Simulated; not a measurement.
Method: DFT PBE, scalar-relativistic, plane waves, PAW. Cutoff 420 eV, Γ-centred meshes of about 0.25 Å⁻¹ or finer for metals and 0.3 Å⁻¹ for insulators (2π included), Gaussian smearing. Collinear spin where magnetic atoms keep a moment.

All energies are static (0 K, no zero-point motion).

Two forms of PtF₂ were relaxed alike.

1. (no moments)

```xyz
3
Lattice="2.6983 0.0000 0.0000 0.0000 2.6983 0.0000 0.0000 0.0000 6.9690" Properties=species:S:1:pos:R:3 pbc="T T T"
Pt    1.3492    1.3492    0.0000
F     1.3492    1.3492    5.0861
F     1.3492    1.3492    1.8828
```

2. (no moments)

```xyz
3
Lattice="2.9654 -3.4258 0.0000 2.9654 3.4258 0.0000 0.0000 0.0000 3.1122" Properties=species:S:1:pos:R:3 pbc="T T T"
Pt    0.0000    0.0000    0.0000
F     4.6422    0.0000    1.5561
F     1.2886    0.0000    1.5561
```

Task: Which is lower in energy, and by how much?

Result: Cell 1 is lower, by 9 meV/atom. Cell 1 has space group P4/mmm (No. 123), 16.9 Å³/atom and no gap on its mesh; cell 2 has space group Cmmm (No. 65), 21.1 Å³/atom and a gap of 1.27 eV. Counting F atoms around Pt (those within 1.25 times the shortest such distance or 1.15 times the sum of covalent radii), cell 1 has Pt 2 and cell 2 has Pt 4. In cell 1, Pt has 2 F at 1.88 Å; F has 1 Pt at 1.88 Å. In cell 2, Pt has 4 F at 2.02 Å; around F lie 2 Pt at 2.02 Å. Both come from trial cells of a structure search, whose lowest cell (Cmce, 18.7 Å³/atom) lies 82 meV/atom below the lower of the two.

For metals, differences of a few meV/atom aren't resolved. Weakly bound directions are ill-defined at this level, which has no dispersion term (P4/mmm, Cmmm), and this can change margins and order among such cells. These runs have no spin–orbit coupling, which can matter for Pt. Kohn–Sham gaps at this level usually fall short of measured ones. Trial moments fell under 0.15 μB along the way in P4/mmm; another start might hold them. With atoms moved at random, cell 1 (by 28 meV/atom) fell into a lower structure. Cell 2 had no clear such test and can be a saddle point. Some types were kept out of the candidates beforehand, so the set may lack a known form.

Wall time of the runs, where recorded: PBE single point (2 runs, 3 atoms), 5.3 to 13 s each; PBE cell relaxation (3 runs, 3 to 6 atoms), 76 s to 2.7 min each. They ran on one thread of Intel Xeon Platinum 8259CL (Skylake/Cascade Lake). Launch command: `dft run input.yaml --threads 1 --pin off --max-ram 2560MiB --backend cpu --events-out ev --progress --plain --runs-dir out`. The times give a sense of scale, and aren't a controlled comparison. The hosts were shared, and the program was a development build.
